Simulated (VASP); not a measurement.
# Be3C (I4/mmm) in VASP: settings compared

Aim: see how the results for Be3C move with the level of theory and the settings. Levels: r2SCAN, SCAN, r2SCAN+rVV10, PBE. Tasks: relaxation of cell and atoms.

Everything below comes from runs of VASP 6.6.1. Logs are shortened: lines on timing, memory, paths and dates and some standing lists are left out, and cuts for length are marked.

## Step 1: Starting point

It takes space group I4/mmm (No. 139, tetragonal). The conventional cell has a = 3.114 Å, b = 3.114 Å, c = 6.825 Å, α = 90.00°, β = 90.00°, γ = 90.00°. Around Be (site symmetry -4m2) lie 8 Be at 2.20 to 2.31 Å and 4 C at 2.31 Å. Be (site symmetry 4/mmm) is surrounded by 4 C at 2.20 Å and 8 Be at 2.31 Å. C (site symmetry 4/mmm) is surrounded by 12 Be at 2.20 to 2.31 Å.

The cell was built by a generator and needn't be a form met in nature.

## Step 2: Relaxation of cell and atoms, r2SCAN

INCAR

```
SYSTEM = Be3C
PREC = Accurate
ENCUT = 600
EDIFF = 1E-7
ISMEAR = 0
SIGMA = 0.05
LREAL = .FALSE.
LASPH = .TRUE.
NELM = 80
ALGO = Normal
ISIF = 3
LWAVE = .FALSE.
LCHARG = .FALSE.
METAGGA = R2SCAN
LMIXTAU = .TRUE.
IBRION = 2
NSW = 40
EDIFFG = -0.02
```

KPOINTS

```
Automatic mesh
0
G
  12 12 12
  0 0 0
```

POSCAR

```
Be3C
1.0
   -1.5567908200      1.5567908200      3.4124138800
    1.5567908200     -1.5567908200      3.4124138800
    1.5567908200      1.5567908200     -3.4124138800
Be C
3 1
Direct
    0.7500000000      0.2500000000      0.5000000000
    0.2500000000      0.7500000000      0.5000000000
    0.5000000000      0.5000000000      0.0000000000
    0.0000000000      0.0000000000      0.0000000000
```

Potentials or basis: VASP PAW PBE potentials, release 64 (Be, C).

Launch:

```console
> cat potpaw_PBE.64/Be/POTCAR potpaw_PBE.64/C/POTCAR > POTCAR
> mpirun -np 1 vasp_std > vasp.out
```

OUTCAR:

```text
SYSTEM = Be3C
   PREC = Accurate
   ENCUT = 600
   EDIFF = 1E-7
   ISMEAR = 0
   LREAL = .FALSE.
   LASPH = .TRUE.
   NELM = 80
   ISIF = 3
   METAGGA = R2SCAN
   IBRION = 2
   NSW = 40
   EDIFFG = -0.02

 ion  position               nearest neighbor table
   1  0.750  0.250  0.500-   2 2.20   2 2.20   2 2.20   2 2.20   3 2.31   3 2.31   3 2.31   3 2.31

   2  0.250  0.750  0.500-   1 2.20   1 2.20   1 2.20   1 2.20   3 2.31   3 2.31   3 2.31   3 2.31

   3  0.500  0.500  0.000-   4 2.20   4 2.20   4 2.20   4 2.20   2 2.31   1 2.31   2 2.31   1 2.31
                             2 2.31   2 2.31   1 2.31   1 2.31
   4  0.000  0.000  0.000-   3 2.20   3 2.20   3 2.20   3 2.20

  LATTYP: Found a body centered tetragonal cell.
 ALAT       =     3.1135816400
 C/A-ratio  =     2.1919540096

  Lattice vectors:

 A1 = (  -1.5567908200,   1.5567908200,   3.4124138800)
 A2 = (   1.5567908200,  -1.5567908200,   3.4124138800)
 A3 = (   1.5567908200,   1.5567908200,  -3.4124138800)

Analysis of symmetry for initial positions (statically):
=====================================================================
 Subroutine PRICEL returns:
 Original cell was already a primitive cell.

 Routine SETGRP: Setting up the symmetry group for a
 body centered tetragonal supercell.

 Subroutine GETGRP returns: Found 16 space group operations
 (whereof 16 operations were pure point group operations)
 out of a pool of 16 trial point group operations.

The static configuration has the point symmetry D_4h.

Analysis of symmetry for dynamics (positions and initial velocities):
=====================================================================
 Subroutine PRICEL returns:
 Original cell was already a primitive cell.

 Routine SETGRP: Setting up the symmetry group for a
 body centered tetragonal supercell.

 Subroutine GETGRP returns: Found 16 space group operations
 (whereof 16 operations were pure point group operations)
 out of a pool of 16 trial point group operations.

The dynamic configuration has the point symmetry D_4h.

 Subroutine INISYM returns: Found 16 space group operations
 (whereof 16 operations are pure point group operations),
 and found     1 'primitive' translations

----------------------------------------------------------------------------------------

                                     Primitive cell

  volume of cell :      33.0813

  direct lattice vectors                    reciprocal lattice vectors
    -1.556790820  1.556790820  3.412413880     0.000000000  0.321173528  0.146523844
     1.556790820 -1.556790820  3.412413880     0.321173528  0.000000000  0.146523844
     1.556790820  1.556790820 -3.412413880     0.321173528  0.321173528  0.000000000

  length of vectors
     4.061005270  4.061005270  4.061005270     0.353017949  0.353017949  0.454207959

  position of ions in fractional coordinates (direct lattice)
     0.750000000  0.250000000  0.500000000
     0.250000000  0.750000000  0.500000000
     0.500000000  0.500000000  0.000000000
     0.000000000  0.000000000  0.000000000

  ion indices of the primitive-cell ions
   primitive index   ion index
                 1           1
                 2           2
                 3           3
                 4           4

----------------------------------------------------------------------------------------

 KPOINTS: Automatic mesh

Automatic generation of k-mesh.
 Grid dimensions read from file:
 generate k-points for:   12   12   12

 Generating k-lattice:

  Cartesian coordinates                     Fractional coordinates (reciprocal lattice)
     0.000000000  0.026764461  0.012210320     0.083333333  0.000000000  0.000000000
     0.026764461  0.000000000  0.012210320     0.000000000  0.083333333  0.000000000
     0.026764461  0.026764461  0.000000000     0.000000000  0.000000000  0.083333333

  Length of vectors
     0.029418162  0.029418162  0.037850663

  Shift w.r.t. Gamma in fractional coordinates (k-lattice)
     0.000000000  0.000000000  0.000000000

 Subroutine IBZKPT returns following result:
 ===========================================

 Found    163 irreducible k-points:

 Following reciprocal coordinates:
            Coordinates               Weight
  0.000000  0.000000  0.000000      1.000000
  0.083333  0.000000  0.000000      8.000000
  0.166667  0.000000  0.000000      8.000000
  0.250000  0.000000  0.000000      8.000000
  0.333333  0.000000  0.000000      8.000000
  0.416667  0.000000 -0.000000      8.000000
[... 16 lines left out ...]
  0.500000  0.166667  0.000000     16.000000
 -0.416667  0.166667  0.000000     16.000000
 [... further k-points ...]
   k-points           NKPTS =    163   k-points in BZ     NKDIM =    163   number of bands    NBANDS=      9
   number of dos      NEDOS =    301   number of ions     NIONS =      4
   total plane-waves  NPLWV =  32768
   dimension x,y,z NGX =    32 NGY =   32 NGZ =   32
   dimension x,y,z NGXF=    64 NGYF=   64 NGZF=   64
   ions per type =               3   1
   NGX,Y,Z   is equivalent  to a cutoff of  13.10, 13.10, 13.10 a.u.
   NGXF,Y,Z  is equivalent  to a cutoff of  26.20, 26.20, 26.20 a.u.
 SYSTEM =  Be3C
   PREC   = accura    normal or accurate (medium, high low for compatibility)
   ISTART =      0    job   : 0-new  1-cont  2-samecut
   ICHARG =      2    charge: 1-file 2-atom 10-const
   ISPIN  =      1    spin polarized calculation?
   LNONCOLLINEAR =      F non collinear calculations
   LSORBIT =      F    spin-orbit coupling
   LASPH  =      T    aspherical Exc in radial PAW
   ENCUT  =  600.0 eV  44.10 Ry    6.64 a.u.   8.11  8.11  8.11*2*pi/ulx,y,z
   NELM   =     80;   NELMIN=  2; NELMDL= -5     # of ELM steps
   EDIFF  = 0.1E-06   stopping-criterion for ELM
   LREAL  =      F    real-space projection
   EDIFFG = -.2E-01   stopping-criterion for IOM
   NSW    =     40    number of steps for IOM
   IBRION =      2    ionic relax: 0-MD 1-quasi-New 2-CG
   NFREE  =      1    steps in history (QN), initial steepest desc. (CG)
   ISIF   =      3    stress and relaxation
   ISYM   =      2    0-nonsym 1-usesym 2-fastsym
   POTIM  = 0.5000    time-step for ionic-motion
   TEBEG  =    0.0;   TEEND  =   0.0 temperature during run
   PSTRESS=    0.0 pullay stress
   NELECT =      10.0000    total number of electrons
   NUPDOWN=      -1.0000    fix difference up-down
   EMIN   =  10.00;   EMAX   =-10.00  energy-range for DOS
   EFERMI =   0.00;   METHOD = LEGACY
   ISMEAR =     0;   SIGMA  =   0.05  broadening in eV -4-tet -1-fermi 0-gaus
   EFERMI_NEDOS =   21; number of points for ismear=-14 and -15
   IALGO  =     38    algorithm
   IMIX   =      4    mixing-type and parameters
     AMIX     =   0.40;   BMIX     =  1.00
     AMIX_MAG =   1.60;   BMIX_MAG =  1.00
  volume/ion in A,a.u.               =       8.27        55.81
  Fermi-wavevector in a.u.,A,eV,Ry     =   1.098704  2.076250 16.424283  1.207151
  Thomas-Fermi vector in A             =   2.235086
   LORBIT       =      0    0 simple, 1 ext, 2 COOP (PROOUT), +10 PAW based schemes
   METAGGA = R2SCAN    functional components
   LHFCALC =     F    Hartree Fock is set to
   AEXX    =    0.0000 exact exchange contribution
   IVDW    =     0    specifies the selected vdW correction
   LEPSILON=     F    determine dielectric tensor
   LRPA    =     F    only Hartree local field effects (RPA)
 conjugate gradient relaxation of ions
 non-spin polarized calculation
 Gauss-broadening in eV      SIGMA  =   0.05
  energy-cutoff  :      600.00
  volume of cell :       33.08
 maximum number of plane-waves:      1122
   NGX = 17   NGY = 17   NGZ = 17

--------------------------------------- Ionic step        1  -------------------------------------------

 number of electron      10.0000000 magnetization

 Free energy of the ion-electron system (eV)
  ---------------------------------------------------
  ext. energy  EPLUGINS =         0.00000000
  ---------------------------------------------------
  free energy    TOTEN  =       -19.67283832 eV

  energy without entropy =      -19.67226253  energy(sigma->0) =      -19.67255043

------------------------ aborting loop because EDIFF is reached ----------------------------------------

  FORCE on cell =-STRESS in cart. coord.  units (eV):
  Direction    XX          YY          ZZ          XY          YZ          ZX
  --------------------------------------------------------------------------------------
  -------------------------------------------------------------------------------------
  Total       -4.1255481     -4.1255481     -3.8866018      0.0000000      0.0000000      0.0000000
  in kB     -199.8066867   -199.8066867   -188.2341474      0.0000000      0.0000000      0.0000000
  external PRESSURE =    -195.9491736 kB  Pullay stress =       0.0000000 kB

 VOLUME and BASIS-vectors are now :
 -----------------------------------------------------------------------------
  energy-cutoff  :      600.00
  volume of cell :       33.08
      direct lattice vectors                 reciprocal lattice vectors
    -1.556790820  1.556790820  3.412413880     0.000000000  0.321173528  0.146523844
     1.556790820 -1.556790820  3.412413880     0.321173528  0.000000000  0.146523844
     1.556790820  1.556790820 -3.412413880     0.321173528  0.321173528  0.000000000
[... 191 lines left out ...]
 POSITION                                       TOTAL-FORCE (eV/Angst)
 -----------------------------------------------------------------------------------
      0.00000      1.47459      1.60116         0.000000     -0.000000     -0.000000
      1.47459      0.00000      1.60116        -0.000000      0.000000      0.000000
      0.00000      0.00000      3.20233         0.000000      0.000000      0.000000
      1.47459     -1.47459      3.20233         0.000000      0.000000      0.000000
 -----------------------------------------------------------------------------------
    total drift:                                0.000000     -0.000000     -0.000000

  FREE ENERGIE OF THE ION-ELECTRON SYSTEM (eV)
  ---------------------------------------------------
  free  energy   TOTEN  =       -20.0296492209 eV

  energy  without entropy=      -20.0288130743  energy(sigma->0) =      -20.02923115

--------------------------------------- Ionic step        7  -------------------------------------------

 number of electron      10.0000000 magnetization

 Free energy of the ion-electron system (eV)
  ---------------------------------------------------
  ext. energy  EPLUGINS =         0.00000000
  ---------------------------------------------------
  free energy    TOTEN  =       -20.02966182 eV

  energy without entropy =      -20.02875948  energy(sigma->0) =      -20.02921065

 E-fermi :   8.7272     XC(G=0): -12.2038

 val. band max:        8.7133609296   @ k =   0.0833   0.0000   0.0000
 cond. band min:       8.7539220239   @ k =  -0.2500   0.2500   0.1667
 fundamental gap:      0.0405610943
 Fermi energy:         8.7271618551

 k-point     1 :       0.0000    0.0000    0.0000
  band No.  band energies     occupation
      1      -7.7053      2.00000
      2       2.8248      2.00000
      3       6.6176      2.00000
      4       6.6176      2.00000
      5       7.0461      2.00000
      6      10.1163      0.00000
      7      10.1163      0.00000
      8      10.9051      0.00000
      9      13.4760      0.00000

 k-point     2 :       0.0833    0.0000    0.0000
  band No.  band energies     occupation
      1      -7.6011      2.00000
      2       2.7431      2.00000
      3       5.7056      2.00000
      4       6.6357      2.00000
      5       7.5547      2.00000
      6       8.7134      1.30372
      7      10.3432      0.00000
      8      12.4438      0.00000
      9      13.9425      0.00000
[... 253 lines left out ...]
 k-point    24 :      -0.4167    0.1667    0.0000
  band No.  band energies     occupation
      1      -5.2709      2.00000
      2      -0.1869      2.00000
      3       2.6766      2.00000
      4       4.9520      2.00000
      5       5.6341      2.00000
      6       9.2200      0.00000
      7      11.8222      0.00000
      8      14.1569      0.00000
      9      16.2768      0.00000

 [... further k-points ...]
[... 5 lines left out ...]
  --------------------------------------------------------------------------------------
  -------------------------------------------------------------------------------------
  Total        0.0717929      0.0717929      0.0532771      0.0000000      0.0000000      0.0000000
  in kB        4.1291437      4.1291437      3.0642115      0.0000000      0.0000000      0.0000000
  external PRESSURE =       3.7741663 kB  Pullay stress =       0.0000000 kB

 VOLUME and BASIS-vectors are now :
 -----------------------------------------------------------------------------
  energy-cutoff  :      600.00
  volume of cell :       27.86
      direct lattice vectors                 reciprocal lattice vectors
    -1.474225237  1.474225237  3.204382602     0.000000000  0.339161200  0.156036298
     1.474225237 -1.474225237  3.204382602     0.339161200  0.000000000  0.156036298
     1.474225237  1.474225237 -3.204382602     0.339161200  0.339161200  0.000000000

 POSITION                                       TOTAL-FORCE (eV/Angst)
 -----------------------------------------------------------------------------------
      0.00000      1.47423      1.60219         0.000000     -0.000000     -0.000000
      1.47423      0.00000      1.60219         0.000000      0.000000      0.000000
      0.00000      0.00000      3.20438        -0.000000      0.000000     -0.000000
     -0.00000      0.00000      0.00000        -0.000000      0.000000     -0.000000
 -----------------------------------------------------------------------------------
    total drift:                                0.000000     -0.000000     -0.000000

  FREE ENERGIE OF THE ION-ELECTRON SYSTEM (eV)
  ---------------------------------------------------
  free  energy   TOTEN  =       -20.0296618223 eV

  energy  without entropy=      -20.0287594831  energy(sigma->0) =      -20.02921065

 reached required accuracy - stopping structural energy minimisation
```

Wall time 24 min (1 thread of AMD EPYC 7R43 (Zen 3), shared host); peak memory 0.2 GiB.

What came out:

* Free energy: -20.0297 eV
* Relaxed volume: 6.96 Å³/atom
* Relaxed cell: a = 3.823 Å, b = 3.823 Å, c = 3.823 Å, α = 134.63°, β = 134.63°, γ = 66.10°
* Space group after relaxing (to 0.05 Å): I4/mmm (No. 139)
* Energy gained by relaxing: 89.2 meV/atom
* Ionic steps: 7
* Pressure after relaxing: 0.4 GPa
* Band gap on the k mesh: none (metal or under the smearing width)

Stress tensor (GPa, compression positive):
```
0.41 0.00 0.00
0.00 0.41 0.00
0.00 0.00 0.31
```

Step by step:
```csv
step,energy change (eV),largest force (eV/Å),pressure (GPa),volume (Å³)
1,0.0000,0.0000,-19.59,33.08
2,-0.3503,0.0000,-2.72,28.47
3,-0.3545,0.0000,-0.19,28.00
4,-0.3544,0.0000,0.35,27.91
5,-0.3566,0.0000,0.37,27.87
6,-0.3568,0.0000,0.38,27.85
7,-0.3568,0.0000,0.38,27.86
```

Final structure:
```xyz
4
Lattice="-1.4742 1.4742 3.2044 1.4742 -1.4742 3.2044 1.4742 1.4742 -3.2044" Properties=species:S:1:pos:R:3 pbc="T T T"
Be    0.0000    1.4742    1.6022
Be    1.4742    0.0000    1.6022
Be    0.0000    0.0000    3.2044
C     0.0000    0.0000    0.0000
```

Levels at points of the mesh, in eV from the Fermi level:
| k point | band 2 | band 3 | band 4 | band 5 | band 6 | band 7 | band 8 | band 9 |
| --- | --- | --- | --- | --- | --- | --- | --- | --- |
| (0.00, 0.00, 0.00) | -5.90 | -2.11 | -2.11 | -1.68 | 1.39 | 1.39 | 2.18 | 4.75 |
| (0.50, 0.00, 0.00) | -10.20 | -5.77 | -4.77 | -1.07 | 3.23 | 4.34 | 4.64 | 7.85 |
| (0.50, 0.50, 0.00) | -8.16 | -7.56 | -7.07 | -3.99 | 0.48 | 1.28 | 4.69 | 7.29 |
| (0.50, 0.50, 0.50) | -11.32 | -4.15 | -4.15 | 1.17 | 5.06 | 5.85 | 6.43 | 6.43 |

Caveat: the volume moved by over 15 % at a fixed basis, so the end points are rough; the PAW data sets were made with another functional, which shifts forces and pressure a little.

## Step 3: Relaxation of cell and atoms, SCAN

INCAR

```
PREC     = Accurate       # precision mode
ENCUT    = 600            # plane-wave cutoff, eV
EDIFF    = 1E-7           # SCF threshold, eV
ISMEAR   = 0              # smearing method
SIGMA    = 0.05           # smearing width, eV
LREAL    = F              # projectors in reciprocal space
LASPH    = T              # aspherical terms in the spheres
NELM     = 60             # most SCF steps
ALGO     = Normal         # electronic algorithm
ISIF     = 3              # what is computed and relaxed
LWAVE    = F              # write WAVECAR
LCHARG   = F              # write CHGCAR
METAGGA  = SCAN           # meta-GGA
LMIXTAU  = T            
IBRION   = 2              # ionic algorithm
NSW      = 60             # ionic steps
EDIFFG   = -0.005         # ionic threshold
```

KPOINTS

```
regular mesh
0
Gamma
  12 12 12
```

POSCAR is that of step 2.

Potentials or basis: VASP PAW PBE potentials, release 64 (Be, C).

Launch:

```console
> cat potpaw_PBE.64/Be/POTCAR potpaw_PBE.64/C/POTCAR > POTCAR
> mpirun -np 1 vasp_std > vasp.out
```

Run time: 34 min. Hardware: 1 thread of AMD EPYC 7R43 (Zen 3), shared host; peak memory 0.2 GiB.

It converged, with:

```
Free energy                            : -20.3482 eV
Relaxed volume                         : 6.97 Å³/atom
Relaxed cell                           : a = 3.830 Å, b = 3.830 Å, c = 3.830 Å, α = 134.77°, β = 134.77°, γ = 65.89°
Space group after relaxing (to 0.05 Å) : I4/mmm (No. 139)
Energy gained by relaxing              : 89.3 meV/atom
Ionic steps                            : 7
Pressure after relaxing                : 0.0 GPa
Band gap on the k mesh                 : none (metal or under the smearing width)
```

The path:
| step | energy change (eV) | largest force (eV/Å) | pressure (GPa) | volume (Å³) |
| --- | --- | --- | --- | --- |
| 1 | 0.0000 | 0.0000 | -19.37 | 33.08 |
| 2 | -0.3500 | 0.0000 | -3.23 | 28.52 |
| 3 | -0.3559 | 0.0000 | -0.22 | 27.95 |
| 4 | -0.3559 | 0.0000 | 0.32 | 27.86 |
| 5 | -0.3572 | 0.0000 | 0.36 | 27.83 |
| 6 | -0.3572 | 0.0000 | 0.37 | 27.83 |
| 7 | -0.3573 | 0.0000 | -0.03 | 27.90 |

Final structure:
```
Be C
1.0
    -1.47297    1.47297    3.21431
     1.47297   -1.47297    3.21431
     1.47297    1.47297   -3.21431
Be C
3 1
Direct
  0.75000 0.25000 0.50000
  0.25000 0.75000 0.50000
  0.50000 0.50000 0.00000
  0.00000 0.00000 0.00000
```

Levels at points of the mesh, in eV from the Fermi level:
```
           k point  band 2  band 3  band 4  band 5  band 6  band 7  band 8  band 9
(0.00, 0.00, 0.00)   -5.76   -2.00   -2.00   -1.78    1.51    1.51    2.10    4.61
(0.50, 0.00, 0.00)  -10.00   -5.62   -4.70   -0.96    3.34    4.21    4.56    7.78
(0.50, 0.50, 0.00)   -8.02   -7.48   -6.87   -3.93    0.59    1.28    4.65    7.18
(0.50, 0.50, 0.50)  -11.03   -3.95   -3.95    1.11    4.93    5.71    6.30    6.30
```

Caveat: the volume moved by over 15 % at a fixed basis, so the end points are rough; the PAW data sets were made with another functional, which shifts forces and pressure a little.

[end of part 1 of 2]
